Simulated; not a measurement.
**PtSb (rocksalt): equation of state**

The task here is to estimate one member of a computed series from the others.

Program: an electronic-structure code. Level of theory: DFT PBE, scalar-relativistic, plane waves, PAW. These are calculated values, not measurements.

1 further run of the same task is left out (it didn't finish). Runs told in other sessions of the task aren't counted.

**Starting point**

Symmetry: Fm-3m, No. 225, cubic system. Conventional cell: a = 5.549 Å, b = 5.549 Å, c = 5.549 Å, α = 90.00°, β = 90.00°, γ = 90.00°. Pt (site symmetry m-3m) has 6 Sb at 2.77 Å in its first shell of neighbours. Sb (site symmetry m-3m) is surrounded by 6 Pt at 2.77 Å.

As a file:

```xyz
2
Lattice="0.0000 2.7747 2.7747 2.7747 0.0000 2.7747 2.7747 2.7747 0.0000" Properties=species:S:1:pos:R:3 pbc="T T T"
Pt    2.7747    2.7747    2.7747
Sb    0.0000    0.0000    0.0000
```

This cell comes from an earlier session at PBE: 21.361 Å³/atom at 0.01 GPa, on a 12×12×12 mesh.

Volume factors to run: 0.980, 1.020, 0.960, 1.040, 1.070, 1.100, 0.945.

The first run:

input.yaml reads:

```yaml
crystal:
  lattice:
    - [0.0, 2.7560391173, 2.7560391173]
    - [2.7560391173, 0.0, 2.7560391173]
    - [2.7560391173, 2.7560391173, 0.0]
  atoms:
    - { symbol: Pt, position: [0.5, 0.5, 0.5] }
    - { symbol: Sb, position: [0.0, 0.0, 0.0] }
basis:
  ecutwfc: 420
  ecutrho_ratio: 4
kpoints:
  mp_grid: { grid: [12, 12, 12] }
hamiltonian:
  xc: pbe
scf:
  occupations: { method: gaussian, width: 0.05 }
output:
  forces: true
  stress: true
  eigenvalues: true
```

Launch:

```bash
$ dft run input.yaml --threads 2 --pin off --max-ram 2662MiB --backend cpu --events-out ev --progress --plain --runs-dir out
```

Among the steps run: Volume × 0.980; Volume × 1.020; Volume × 0.960; Volume × 1.040; Volume × 1.070; At 1.100 of the relaxed volume; Volume × 0.945.

One of the session's tables, all rows but one given; the rest of the session is left out.

It belongs to the step «Energy and pressure against volume». 

| volume (Å³/atom) | energy (meV/atom) | pressure (GPa) |
| --- | --- | --- |
| 20.187 | 26.94 | 7.81 |
| 20.507 | 13.83 | 5.40 |
| 20.934 | 3.36 | 2.54 |
| 21.361 | 0.00 | 0.01 |
| 21.789 | 2.98 | -2.24 |
| 22.216 | 11.66 | -4.23 |
| 22.857 | ? | ? |
| 23.498 | 65.26 | -8.90 |

**Question.** Estimate the row for volume (Å³/atom) = 22.857.

Worked estimate for «energy (meV/atom)». A straight line through the neighbours (22.216, 11.66) and (23.498, 65.26) gives 11.66 + (65.26 − 11.66) × (22.857 − 22.216) / (23.498 − 22.216) = 38.46; a parabola fitted to 3 rows on both sides gives 33.30.

**Answer.** energy (meV/atom): 33.83; pressure (GPa): -6.78. In «energy (meV/atom)» the line misses by +4.63 and the parabola by -0.53.

Run times: 8 of the runs behind this (PBE single point; inputs of 2 atoms) took 1.4 to 11 s of wall time each (median 1.5 s), on 2 threads of Arm Neoverse V2. The hosts were shared with other jobs. The program was a development build.
